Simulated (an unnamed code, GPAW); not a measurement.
Ag$_{2}$BrCl: GLLB-SC, run from Python

These are simulated results from GPAW 26.7.0, not measurements. The cell was built from a prototype and was relaxed with r2SCAN in plane waves (unnamed code). It may be hypothetical. All runs are without spin polarisation.

Space group R-3m (No. 166), trigonal; conventional cell a = 4.015 Å, c = 19.552 Å, 22.75 Å³ an atom. Around Cl lie 6 Ag at 2.79 Å; around Br lie 6 Ag at 2.87 Å; around Ag lie 3 Cl at 2.79 Å and 3 Br at 2.87 Å.

GLLB-SC is a model potential. Its fundamental gap is the Kohn-Sham gap plus a derivative discontinuity, which the script evaluates at the band edges among the listed k points. Its total energy isn't variational and serves nothing here.

Input script:

```python
import json
from ase import Atoms
from gpaw import GPAW, PW, FermiDirac

atoms = Atoms(['Cl', 'Br', 'Ag', 'Ag'],
              cell=[[2.00768082, 1.15913506, 6.51735349], [-2.00768082, 1.15913506, 6.51735349], [0.0, -2.31827013, 6.51735349]],
              scaled_positions=[[1.0, 0.0, 0.0], [0.5, 0.5, 0.5], [0.253613264, 0.253613264, 0.253613264], [0.746386736, 0.746386736, 0.746386736]],
              pbc=True)
calc = GPAW(mode=PW(400), xc='GLLBSC', kpts={'size': (6, 6, 6), 'gamma': True},
            occupations=FermiDirac(0.02), maxiter=100, legacy_gpaw=True, txt='gpaw.txt')
atoms.calc = calc
res = {'energy': atoms.get_potential_energy(force_consistent=True)}
res['electrons'] = calc.get_number_of_electrons()
res['k'] = calc.get_ibz_k_points().tolist()
res['levels'] = [calc.get_eigenvalues(kpt=i).tolist() for i in range(len(res['k']))]
points = [[0.0, 0.0, 0.0], [0.5, 0.5, 0.5], [0.812245, 0.187755, 0.5], [0.5, -0.187755, 0.187755], [0.5, 0.0, 0.0], [0.343877, -0.343877, 0.0], [0.656123, 0.0, 0.343877], [0.5, 0.0, 0.5]]
bands = calc.fixed_density(kpts=points, symmetry='off', nbands=round(res['electrons']) // 2 + 6, convergence={'bands': -2}, txt='bands.txt')
res['points'] = [bands.get_eigenvalues(kpt=i).tolist() for i in range(len(points))]
homo, lumo = bands.get_homo_lumo()
potential = calc.hamiltonian.xc.response.calculate_discontinuity_potential(homo, lumo)
res['discontinuity'] = bands.hamiltonian.xc.response.calculate_discontinuity(potential)
json.dump(res, open('results.json', 'w'))
print('free energy (eV):', round(res['energy'], 5))
```

Command: `python run.py`.

The log gpaw.txt, trimmed of paths, versions and times, then the last line on the terminal. An iter line gives the energy in eV and the logarithms of the changes of orbitals (plane waves alone) and density (c: converged):

```
___ ___ ___ _ _ _
 |   |   |_  | | | |

 | | | | | . | | | |

 |__ |  _|___|_____|  26.7.0
 |___|_|

Input parameters:
  kpts: {gamma: True,
         size: (6, 6, 6)}
  maxiter: 100
  mode: {ecut: 400.0,
         name: pw}
  occupations: {fixmagmom: False,
                name: fermi-dirac,
                width: 0.02}
  xc: GLLBSC

System changes: positions, numbers, cell, pbc, initial_charges, initial_magmoms

Initialize ...

species:
  Cl:
    name:    Chlorine
    Z:       17.0
    valence: 7
    core:    10
    charge:  0.0  # [|e|]
    compensation charges:
      type: gauss
      rc: 0.25  # [Å]
      lmax: 2
    cutoffs:
      filter: 1.40  # [Å]
      core: 1.49  # [Å]
    projectors
    | kind |    occ | energy [eV] | rcut [Å] |

    |------|--------|-------------|----------|

    |   3s |  2.000 |     -24.525 |    0.794 |

    |   3p |  5.000 |     -12.463 |    0.794 |

    |    s |        |       2.686 |    0.794 |

    |    p |        |      14.748 |    0.794 |

    |    d |        |       0.000 |    0.794 |

    Using partial waves for Cl as LCAO basis

  Br:
    name:    Bromine
    Z:       35.0
    valence: 7
    core:    28
    charge:  0.0  # [|e|]
    compensation charges:
      type: gauss
      rc: 0.35  # [Å]
      lmax: 2
    cutoffs:
      filter: 1.98  # [Å]
      core: 2.38  # [Å]
    projectors
    | kind |    occ | energy [eV] | rcut [Å] |

    |------|--------|-------------|----------|

    |   4s |  2.000 |     -23.401 |    1.111 |

    |   4p |  5.000 |     -11.410 |    1.111 |

    |    s |        |       3.810 |    1.111 |

    |    p |        |      15.801 |    1.111 |

    |    d |        |       0.000 |    1.111 |

    Using partial waves for Br as LCAO basis

  Ag:
    name:    Silver
    Z:       47.0
    valence: 17
    core:    30
    charge:  0.0  # [|e|]
    compensation charges:
      type: gauss
      rc: 0.40  # [Å]
      lmax: 2
    cutoffs:
      filter: 2.35  # [Å]
      core: 2.19  # [Å]
    projectors
    | kind |    occ | energy [eV] | rcut [Å] |

    |------|--------|-------------|----------|

    |   5s |  1.000 |      -6.187 |    1.286 |

    |   4p |  6.000 |     -60.965 |    1.328 |

    |   5p |  0.000 |      -1.933 |    1.328 |

    |   4d | 10.000 |      -9.899 |    1.180 |

    |    s |        |      21.024 |    1.286 |

    |    d |        |      17.313 |    1.180 |

    Using partial waves for Ag as LCAO basis

Reference energy: -372447.557762  # eV

Spin-paired calculation

Convergence criteria:
 Maximum [total energy] change in last 3 cyles: 0.0005 eV / valence electron
 Maximum integral of absolute [dens]ity change: 0.0001 electrons / valence electron
 Maximum integral of absolute [eigenst]ate change: 4e-08 eV^2 / valence electron
 Maximum number of scf [iter]ations: 100
 (Square brackets indicate name in SCF output, whereas a 'c' in
 the SCF output indicates the quantity has converged.)

Symmetries present (total): 4

  ( 1  0  0)  ( 0  1  0)  ( 0 -1  0)  (-1  0  0)
  ( 0  1  0)  ( 1  0  0)  (-1  0  0)  ( 0 -1  0)
  ( 0  0  1)  ( 0  0  1)  ( 0  0 -1)  ( 0  0 -1)

216 k-points: 6 x 6 x 6 Monkhorst-Pack grid + [1/12,1/12,1/12]
68 k-points in the irreducible part of the Brillouin zone
       k-points in crystal coordinates                weights
   0:     0.00000000    0.00000000    0.00000000          1/216
   1:     0.00000000    0.00000000    0.16666667          2/216
   2:     0.00000000    0.00000000    0.33333333          2/216
   3:     0.00000000    0.00000000    0.50000000          1/216
   4:     0.16666667   -0.16666667    0.00000000          2/216
   5:     0.16666667   -0.16666667    0.16666667          4/216
   6:     0.16666667   -0.16666667    0.33333333          4/216
   7:     0.16666667   -0.16666667    0.50000000          2/216
   8:     0.16666667    0.00000000   -0.33333333          4/216
   9:     0.16666667    0.00000000   -0.16666667          4/216
          ...
  67:     0.50000000    0.50000000    0.50000000          1/216

Wave functions: Plane wave expansion
  Cutoff energy: 400.000 eV
  Number of coefficients (min, max): 1638, 1701
  Pulay-stress correction: 0.000000 eV/Ang^3 (de/decut=0.000000)
  Using FFTW library
  ScaLapack parameters: grid=1x1, blocksize=None
  Wavefunction extrapolation:
    Improved wavefunction reuse through dual PAW basis

Occupation numbers: Fermi-Dirac:
  width: 0.0200  # eV

Eigensolver
   Davidson(niter=2)

Densities:
  Coarse grid: 32*32*32 grid
  Fine grid: 64*64*64 grid
  Total Charge: 0.000000

Density mixing:
  Method: separate
  Backend: msr1
  Linear mixing parameter: 0.05
  old densities: 10
  Width of damping distribution: 1.1
  Damping of long wavelength oscillations: 20

Hamiltonian:
  XC and Coulomb potentials evaluated on a 64*64*64 grid
  Using the GLLBSC Exchange-Correlation functional
  External potential:
    NoExternalPotential

XC parameters: GLLBSC functional being used consists of
  -----------------------------------------------------------------------
  | Weight | Module     | Description                                   |

  -----------------------------------------------------------------------
  |  1.000 | SCREENING  | GGA_X_PBE_SOL with 2 nearest neighbor stencil |

  |  1.000 | RESPONSE   | eps=0.0500 eV                                 |

  |  1.000 | XC         | GGA_C_PBE_SOL with 2 nearest neighbor stencil |

  -----------------------------------------------------------------------

Total number of cores used: 1

Number of atoms: 4
Number of atomic orbitals: 32
Number of bands in calculation: 32
Number of valence electrons: 48
Bands to converge: occupied

... initialized

Initializing position-dependent things.

Density initialized from atomic densities
Creating initial wave functions:
  32 bands from LCAO basis set
Positions:
   0 Cl     2.007681    1.159135    6.517353    ( 0.0000,  0.0000,  0.0000)
   1 Br     0.000000   -0.000000    9.776030    ( 0.0000,  0.0000,  0.0000)
   2 Ag    -0.000000   -0.000000    4.958662    ( 0.0000,  0.0000,  0.0000)
   3 Ag     0.000000   -0.000000   14.593399    ( 0.0000,  0.0000,  0.0000)

Unit cell:
           periodic     x           y           z      points  spacing
  1. axis:    yes    2.007681    1.159135    6.517353    32     0.1070
  2. axis:    yes   -2.007681    1.159135    6.517353    32     0.1070
  3. axis:    yes    0.000000   -2.318270    6.517353    32     0.1070

  Lengths:   6.917389   6.917389   6.917389
  Angles:   33.744266  33.744266  33.744266

Effective grid spacing dv^(1/3) = 0.1406

iter:   1   -13.337826
iter:   2   -11.876267   -0.99  -1.48
iter:   3   -12.137332   -2.31  -1.60
iter:   4   -11.575722   -2.46  -1.57
iter:   5   -11.563485   -3.10  -2.03
iter:   6   -11.585565c  -3.06  -1.97
iter:   7   -11.618281   -3.88  -2.24
iter:   8   -11.673422   -4.03  -2.38
iter:   9   -11.745461   -3.72  -2.57
iter:  10   -11.756348   -5.06  -2.84
iter:  11   -11.768481c  -4.98  -2.83
iter:  12   -11.752555c  -5.14  -2.88
iter:  13   -11.754485c  -5.11  -3.01
iter:  14   -11.755916c  -6.13  -4.22c
iter:  15   -11.755771c  -6.91  -4.14c
iter:  16   -11.755693c  -7.51c -4.47c

Converged after 16 iterations.

Energy contributions relative to reference atoms: (reference = -372447.557762)

Kinetic:        +69.444925
Potential:      -65.829567
External:        +0.000000
XC:             -15.643388
Entropy (-ST):   -0.000000
Local:           +0.272337
SIC:             +0.000000
--------------------------
Free energy:    -11.755693
Extrapolated:   -11.755693

GLLBSC response reference energy: 1.72357 eV (from HOMO)

Showing only first 2 kpts
 Kpt  Band  Eigenvalues  Occupancy
  0    22      1.72404    2.00000
  0    23      1.72407    2.00000
  0    24      3.07977    0.00000
  0    25      6.51527    0.00000

  1    22      0.84377    2.00000
  1    23      1.51597    2.00000
  1    24      4.21731    0.00000
  1    25      7.14782    0.00000

Fermi level: 2.35953

Gap: 1.356 eV
Transition (v -> c):
  (s=0, k=0, n=23, [0.00, 0.00, 0.00]) -> (s=0, k=0, n=24, [0.00, 0.00, 0.00])
No difference between direct/indirect transitions

free energy (eV): -11.75569
```

The gap in the log is over the mesh alone; results.json adds the listed points. GLLB-SC gives a gap of 2.01 eV (1.356 eV Kohn-Sham over the listed points plus 0.650 eV discontinuity). On the same cell, plane-wave PBE (unnamed code, 8×8×8 k points and the special points) gives a gap of 0.74 eV and r2SCAN a gap of 1.32 eV; on shared hosts these took about 8.2 and 22 core-seconds on the 4-atom cell. Semilocal gaps usually lie below measured ones.

Spin-orbit coupling is left out.
